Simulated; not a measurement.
Input

```yaml
crystal:
  lattice:
    - [3.3687505996, 0.0, 0.0]
    - [-1.6843752998, 2.9174235983, 0.0]
    - [0.0, 0.0, 5.5783622814]
  atoms:
    - { symbol: Sb, position: [0.3333333333, 0.6666666667, 0.25] }
    - { symbol: Sb, position: [0.6666666667, 0.3333333333, 0.75] }
hamiltonian:
  xc: pbe
  pseudopotentials:
    kind: paw
    paw:
      Sb: "pseudopotentials/Sb.paw"
basis:
  ecutwfc: 420
  fft_grid_basis: typed
kpoints:
  mp_grid: { grid: [12, 12, 7], shift: [0, 0, 0] }
magnetization:
  spin_polarized: false
scf:
  occupations: { method: fermi_dirac, width: 0.1 }
  lower_state_search: "off"
output:
  stress: true
```

Output

```
Engine: dft, x86_64-unknown-linux-gnu
Pseudopotentials: kind: paw
Pseudopotential: Sb, paw, valence charge 15, recommended cutoff 420 eV (normal) 
Functional definition: PBE
  parameter kappa = 0.804
  parameter beta = 0.06672455060314922
  exchange = pbe_x(kappa = kappa, mu = beta*pi^2/3)
  correlation = pbe_c(beta = beta)
Crystal: 2 atoms, lattice volume = 54.825 Å³
Basis set: ecut = 420 eV, 1099 PW (Γ)
Bands: 19, of which v1, the nominal top of the filled ones, is band 15 counted from 1 (14 counted from 0)
Symmetry: 24 space group operations
Space group: P63/mmc (ITA 194), of the structure as read, at distance tolerance 3.8e-5 Å
k-points: 76 of 1008
Non-local potential: Sb, projectors of the file, l = 0: 2, l = 1: 2, l = 2: 2, l = 3: 2
PAW form: soft (Blöchl's): semilocal exchange-correlation on the pseudo side does not see the compensation charge
PAW one-centre angular grid: Sb, 590 points (default); XC on 64 Gauss nodes
Initial density: superposition of atomic densities (neutral atoms: chi_scale 0, normalization atom), corrected by the library's trained network
Initial wavefunctions: pseudopotential atomic-orbital guess
Functional: x = pbe(κ = 0.804, μ = 0.2195149727645171), c = pbe(β = 0.06672455060314922)
SCF iter   1: F=—  HF=-12968.431435 eV  |F-HF|=—  |Δ(HF+E_count)|=         —  Δρ=1.38e-3  dr2=7.78e-4  ethr=1.77e-3  ⟨swp⟩=5.6  Hψ=6922  notcnv=0
SCF iter   2: F=—  HF=-12968.430158 eV  |F-HF|=—  |Δ(HF+E_count)|=   1.28e-3  Δρ=9.05e-4  dr2=3.33e-4  ethr=2.59e-6  ⟨swp⟩=2.1  Hψ=3154  notcnv=0
SCF iter   3: F=—  HF=-12968.430274 eV  |F-HF|=—  |Δ(HF+E_count)|=   1.16e-4  Δρ=4.90e-4  dr2=1.10e-4  ethr=1.11e-6  ⟨swp⟩=1.8  Hψ=1770  notcnv=0
SCF iter   4: F=—  HF=-12968.430331 eV  |F-HF|=—  |Δ(HF+E_count)|=   5.65e-5  Δρ=1.38e-4  dr2=5.46e-6  ethr=3.68e-7  ⟨swp⟩=2.1  Hψ=1897  notcnv=0
SCF iter   5: F=—  HF=-12968.430329 eV  |F-HF|=—  |Δ(HF+E_count)|=   1.64e-6  Δρ=3.32e-5  dr2=4.07e-7  ethr=1.82e-8  ⟨swp⟩=2.0  Hψ=2569  notcnv=0
SCF iter   6: F=-12968.430329 eV  HF=-12968.430329 eV  |F-HF|=5.27e-9  |Δ(HF+E_count)|=   9.36e-8  Δρ=4.29e-6  dr2=1.35e-8  ethr=3.33e-10  ⟨swp⟩=5.0  Hψ=5357  notcnv=0
SCF 1 converged in 6 iterations: F = -12968.430329 eV  dr2 = 1.35e-8
SCF converged after 6 iterations
Free energy (F): -12968.430329 eV
Harris-Foulkes:  -12968.430329 eV  (|F-HF|=5.27e-9)
Internal energy: -12968.383169 eV  (E = F + TS)
E sigma→0 (E₀):  -12968.406749 eV
Entropy (-TS):   -0.047160 eV (-23.580 meV/atom)
Fermi energy:    11.410981 eV
--- Per-component energies (eV) ---
  E_band       = -296.476735
  E_kinetic    = 412.639334
  E_local      = -2895.440355  (includes V_loc(G=0)·N_el)
  E_nonlocal   = 722.658492
  E_hartree    = 1320.576301
  E_xc         = -276.877465
  E_vxc        = -192.416984  (∫ρ·V_xc dr)
  E_paw        = -9148.577584  (= ΣΔE_a)
  E_vpaw       = -985.063014  (= ΣTr[D̂ρ^β])
  E_aug_tail   = -0.000003  (compensation charges beyond the density's cutoff)
  E_ewald      = -3103.361889
  E_smearing   = -0.047160  (= −TS)
  E_closure    = -0.000000  (closes the sum)
  Σ components = -12968.430329   (vs F -12968.430329, Δ=0.00e0)
--- Stress (GPa, compression-positive) ---
        0.306275       0.000000       0.000000
        0.000000       0.306275       0.000000
        0.000000       0.000000      -0.052613
  P = ⅓ Tr σ = 0.1866 GPa (1.866 kbar)
```

Command:

```sh
dft run input.yaml --threads 1 --pin off --max-ram 3584MiB --backend cpu --events-out ev --progress --plain --runs-dir out
```

On 1 thread of Intel(R) Xeon(R) Platinum 8259CL CPU @ 2.50GHz (Skylake/Cascade Lake) (shared host) this took about 5.2 s of wall time and 5.1 s of CPU time.
